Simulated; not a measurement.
A plane-wave run on LiCl

input.yaml

```yaml
crystal:
  lattice:
    - [-0.02990605, 2.70297676, 2.71283634]
    - [2.63886764, 0.04429545, 2.63863484]
    - [2.68142698, 2.67133459, 0.00173612]
  atoms:
    - { symbol: Li, position: [0.961703, 0.014803, 0.992819] }
    - { symbol: Cl, position: [0.490275, 0.463425, 0.553585] }
kpoints:
  mp_grid: { grid: [6, 6, 6], shift: [0.0, 0.0, 0.0] }
magnetization:
  spin_polarized: false
scf:
  occupations: { method: fermi_dirac }
  lower_state_search: "off"
  max_iter: 200
hamiltonian:
  pseudopotentials: { kind: paw }
  xc: pbe
basis:
  ecutwfc: 420
  fft_grid_basis: typed
output:
  forces: true
  stress: true
  eigenvalues: true
  bader: true
  populations: true
  elf: true
  write_potential: true
  volumetric_format: npy
  dos:
    e_range: [-12, 8]
    de: 0.05
    projected: { site_lists: { Cl: [Cl], Li: [Li] } }
checkpoint:
  read: saved_state
```

The saved state is an earlier solution for the same cell, perhaps on another mesh. 

Output (shortened):

```
Pseudopotentials: kind: paw
Pseudopotential: Li, paw, valence charge 3, recommended cutoff 420 eV (normal), Li.paw
Pseudopotential: Cl, paw, valence charge 7, recommended cutoff 420 eV (normal), Cl.paw
Functional definition: PBE
  exchange = pbe_x(kappa = kappa, mu = beta*pi^2/3)
  correlation = pbe_c(beta = beta)
Crystal: 2 atoms, lattice volume = 38.124 Å³
Basis set: ecut = 420 eV, 735 PW (Γ), exchange–correlation on 54×50×54 points (8 copies of the dense FFT grid, shifted against one another)
Bands: 9, of which v1, the nominal top of the filled ones, is band 5 counted from 1 (4 counted from 0)
Symmetry: 1 space group operations
Space group: P1 (ITA 1), of the structure as read, at distance tolerance 3.4e-5 Å
k-points: 112 of 216 (time reversal used)
Initial density: read from a saved state, or passed on in memory by an earlier SCF of this step, an earlier step, the calling program or the single point that the run made first
Functional: x = pbe(κ = 0.804, μ = 0.2195), c = pbe(β = 0.0667)
SCF iter   1: F=—  Δρ=1.60e-4  dr2=1.04e-5
SCF iter   2: F=—  Δρ=6.95e-5  dr2=1.75e-6
SCF iter   3: F=—  Δρ=1.65e-5  dr2=1.05e-7
SCF iter   4: F=-1287.7845 eV  Δρ=6.02e-6  dr2=1.28e-8
Free energy (F): -1287.7845 eV
Harris-Foulkes:  -1287.7845 eV  (|F-HF|=4.16e-9)
Internal energy: -1287.7845 eV  (E = F + TS)
E sigma→0 (E₀):  -1287.7845 eV
Fermi energy:    3.7351 eV
--- Per-component energies (eV) ---
  E_band       = -111.7190
  E_kinetic    = 182.5884
  E_local      = -352.3693  (includes V_loc(G=0)·N_el)
  E_nonlocal   = -4.8488
  E_hartree    = 104.4453
  E_xc         = -118.1917
  E_vxc        = -136.2686  (∫ρ·V_xc dr)
  E_paw        = -680.3754  (= ΣΔE_a)
  E_vpaw       = -9.7102  (= ΣTr[D̂ρ^β])
  E_aug_tail   = 0.0001  (compensation charges beyond the density's cutoff)
  E_ewald      = -419.0332
  E_smearing   =  0.0000  (= −TS)
--- Forces (eV/Å), atoms counted from 1 ---
  atom   1  Li    -0.0012     0.0932    -0.0058
  atom   2  Cl     0.0012    -0.0932     0.0058
--- Stress (GPa, compression-positive) ---
       -2.7487      -0.0536       0.5526
       -0.0536      -1.3430      -0.6001
        0.5526      -0.6001      -2.6683
  P = ⅓ Tr σ = -2.2533 GPa (-22.533 kbar)
--- Löwdin populations: 2 sites ---
  site symbol       q [e]
     0     Li      2.3107
     1     Cl      7.6321
  spilling = 0.0057 (of n_electrons = 10.0000)
```

Absolute energies hang on the potentials; compare differences alone.

Origin: a known structure type with other elements, at an estimated volume, so it need not be a known compound.

Timing: the run behind this (2 atoms in its input) took 34 s on one thread (processor not recorded). The program was a development build.
